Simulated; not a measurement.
Charge transition levels of Cl started on a N site in wurtzite AlN

Supercell of 96 atoms (a = 9.341 Å, b = 10.787 Å, c = 9.967 Å, α = 90.00°, β = 90.00°, γ = 90.00°), the single k point (¼, ¼, ¼) without its symmetry partners, the program with PAW and plane waves, without spin–orbit coupling. Each charge state was relaxed with PBEsol; other functionals are single points on PBEsol atoms; where several starts ran, each row takes the lowest. The valence top and gap of the host come from its small cell on a dense mesh, with the band extrema sought between the mesh points, lined up by the mean potential. Energies hold the monopole and alignment terms (assumed dielectric constant 8.5) and put the Fermi level at the host's valence top.

PBEsol (host gap 4.09 eV):

```
charge  energy less that of q = +2 (eV)  moment (μB)  nearest atoms to the placed atom or the middle of the vacant sites (Å)
    +2                            0.000  0 (no spin)                                      Al 2.28, Al 2.28, Al 2.30, Al 2.43
   +1*                            3.709          1.0                                      Al 2.29, Al 2.29, Al 2.41, Al 2.42
    0*                            7.970  0 (no spin)                                      Al 2.27, Al 2.27, Al 2.40, Al 2.52
```

Q: Where do the PBEsol transition levels lie? A level (q/q′) is [E(q′) − E(q)]/(q − q′).

A: Among the charges computed, from the valence top: (+2/+1) at 3.71 eV (with a starred state); (+1/0) at 4.26 eV (with a starred state), above the gap.

Q: With a host gap of 5.54 eV, estimate where HSE06 puts the levels of the charges +2, +1, 0.

A: Among the charges computed, from the valence top: (+2/+1) at 4.63 eV; (+1/0) at 5.37 eV.

HSE06 (host gap 5.54 eV):

```tsv
charge	energy less that of q = +2 (eV)	moment (μB)	nearest atoms to the placed atom or the middle of the vacant sites (Å)
+2	0.000	0 (no spin)	Al 2.28, Al 2.28, Al 2.30, Al 2.43
+1	4.627	1.0	Al 2.29, Al 2.29, Al 2.41, Al 2.42
0	9.996	0 (no spin)	Al 2.27, Al 2.27, Al 2.40, Al 2.52
```

r²SCAN (host gap 4.82 eV):

```csv
charge,energy less that of q = +2 (eV),moment (μB),nearest atoms to the placed atom or the middle of the vacant sites (Å)
+2,0.000,0 (no spin),"Al 2.28, Al 2.28, Al 2.30, Al 2.43"
+1,3.995,1.0,"Al 2.29, Al 2.29, Al 2.41, Al 2.42"
0,8.866,0 (no spin),"Al 2.27, Al 2.27, Al 2.40, Al 2.52"
```

Q: Where do the r²SCAN transition levels lie? A level (q/q′) is [E(q′) − E(q)]/(q − q′).

A: Among the charges computed, from the valence top: (+2/+1) at 4.00 eV; (+1/0) at 4.87 eV, above the gap.

Q: By HSE06 the formation energies against the elements at the valence top are -2.07 eV (q = +2), 2.56 eV (q = +1), 7.93 eV (q = 0). Which of these states is stable with the Fermi level 2.77 eV above the valence top?

A: E(q) + q·E_F gives 3.47 eV (q = +2), 5.33 eV (q = +1), 7.93 eV (q = 0), so q = +2 (charges beyond the list could lie lower).

* the charge sits partly or wholly in a band of the host, so this cell can't place a level with this state, and a match or miss with it says little.

A level within a few tenths of an eV of an edge may be shallow, or near the edge only because that functional's gap is too small. A cell of this size at one k point can't place a shallow carrier.

Semilocal functionals tend to spread a hole or an electron that a hybrid traps, and a hybrid on PBEsol atoms lacks the distortion that traps it.

By PBEsol the host's top filled band at this k point lies 0.20 eV below the valence top and its lowest empty band 0.77 eV above the conduction edge. A charge in those bands shifts the levels by as much, and the point-charge term doesn't apply to it.

A level outside the gap means that one of its two charge states isn't stable for a Fermi level in the gap, in this cell.

Run times: 20 of the runs behind this took 0.7 s to 5.6 min of wall time each (median 18 s), on 4 to 8 threads of AMD EPYC 7R13 or Arm Neoverse V2 (where recorded), plus one NVIDIA GB300 or H100 GPU for 14 of the runs. Among them: PBEsol single point (3 runs), 0.7 to 31 s each on 7 to 8 threads, plus one NVIDIA GB300 GPU for one of the runs; r2SCAN single point (7 runs), 0.7 to 46 s each on 4 to 8 threads, plus one NVIDIA GB300 or H100 GPU for 5 of the runs; PBEsol relaxation (2 runs, 96 atoms), 14 to 45 s each on one NVIDIA H100 GPU, with 4 threads; HSE06 single point (7 runs), 2.8 s to 5.6 min each on 4 to 8 threads, plus one NVIDIA GB300 or H100 GPU for 5 of the runs. This isn't a like-for-like benchmark. Some machines were shared, so the times are rough. The program was a development build.
